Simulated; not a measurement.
## BaZrB2O6: reading a single point

```xyz
10
Lattice="2.5185 4.3621 0.0000 -2.5185 4.3621 0.0000 -2.5185 1.4540 5.4793" Properties=species:S:1:pos:R:3 pbc="T T T"
Ba    0.0000    0.0000    0.0000
Zr    0.0000    2.9081    2.7397
B     0.0000    5.8161    1.6296
B    -2.5185    4.3621    3.8498
O    -1.2610    2.0085    1.5917
O    -1.1089    6.6279    1.5917
O    -0.1486    4.4499    1.5917
O    -1.2575    8.1698    3.8876
O    -1.4096    3.5503    3.8876
O    -2.3699    5.7283    3.8876
```

The numbers come from plane-wave PAW DFT: PBE, no spin polarisation, 420 eV, 6×6×6 Γ-centred k points, fermi-dirac occupations (width 0.1 eV). Nothing was relaxed.

- Charges: Bader charges in e: Ba +1.65, Zr +2.66, B +2.34, O -1.50. In the mean Zr gives up most and O takes most.
- Forces: The largest is on O10 (and as large on other atoms): 4.19 eV/Å, components (0.33, -3.42, 2.39). It makes 38° with the line to a nearest neighbour, B4 at 1.37 Å, pointing towards it.
- Formation energy: -2.74 eV an atom against the elements' usual phases (free molecules for gases, crystals otherwise, with no correction for O₂ or N₂), so it is bound against them; other compounds may still compete. Relaxing would lower it.
- Stress: The pressure is 24.9 GPa (compression positive), so with the atoms held at these fractions the cell would first expand; the forces are large, so a full relaxation may end otherwise.
- Electronic structure: The gap is 4.59 eV, indirect (the least direct gap found is 4.60 eV). A semilocal functional usually gives too small a gap.

Origin: a known structure type with other elements, at an estimated volume, so it need not be a known compound. Caveats: atoms or cell far from equilibrium.

The run behind this (10 atoms in its input) needed 1.8 min on one thread (processor not recorded). The program was a development build.
